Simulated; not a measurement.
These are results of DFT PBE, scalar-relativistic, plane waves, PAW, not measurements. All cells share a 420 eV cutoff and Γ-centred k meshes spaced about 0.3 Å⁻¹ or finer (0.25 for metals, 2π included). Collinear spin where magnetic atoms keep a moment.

All energies are static (0 K, no zero-point motion).

Compare these two cells of V3Se4F, each relaxed at this level.

1. (ferromagnetic moments up to 1.9 μB) Space group P-43m (No. 215), cubic, a = 5.439 Å. Around V lie 4 Se at 2.50 Å and 2 F at 2.72 Å; Se is surrounded by 3 V at 2.50 Å and 1 F at 2.71 Å; F is surrounded by 4 Se at 2.71 Å and 6 V at 2.72 Å.

2. (ferromagnetic moments up to 2.3 μB) Space group P-3m1 (No. 164), trigonal, a = 4.022 Å, c = 10.669 Å. Around V on a site of symmetry -3m lie 6 Se at 2.67 Å and 2 V at 3.12 Å; V on a site of symmetry 3m is surrounded by 1 F at 2.21 Å, 3 Se at 2.42 Å, 3 Se at 2.94 Å and 1 V at 3.12 Å; around Se on its first site lie 3 V at 2.42 Å and 3 F at 2.77 Å; Se on its second site has 3 V at 2.67 Å and 3 V at 2.94 Å; F is surrounded by 2 V at 2.21 Å and 6 Se at 2.77 Å.

Problem. Which is lower in energy, and by how much?

Solution. Cell 2 is lower, by 165 meV/atom. Cell 1 has space group P-43m (No. 215), 20.1 Å³/atom and no gap on its mesh; cell 2 has space group P-3m1 (No. 164), 18.7 Å³/atom and no gap. Counting F or Se atoms around V (for each partner element, those within 1.25 times its shortest distance or 1.15 times the sum of covalent radii, where it is the nearest in units of that sum or under 1.3; a plus sign parts groups by distance over the sum of covalent radii; a slash parts the counts of unlike sites), cell 1 has V 4+2 and cell 2 has V 6/3+4. The denser one is the lower, and pressure would at first widen the difference. Both come from trial cells of a structure search.

No Hubbard U is applied to the 3d shell of V. The magnetic state reached may not be the lowest. Cells relaxed within their symmetry can be saddle points. Some candidate types were left out of the draw beforehand, so a known form may be missing.

Time and hardware: of two of the runs behind this (PBE cell relaxation; inputs of 8 atoms), the shorter needed 6.7 min of wall time and the longer 14 min, on one thread of Arm Neoverse V1. Launch command: `dft run input.yaml --threads 1 --pin off --max-ram 2560MiB --backend cpu --events-out ev --progress --plain --runs-dir out`. The hosts were shared, so the times are rough. The program was a development build.
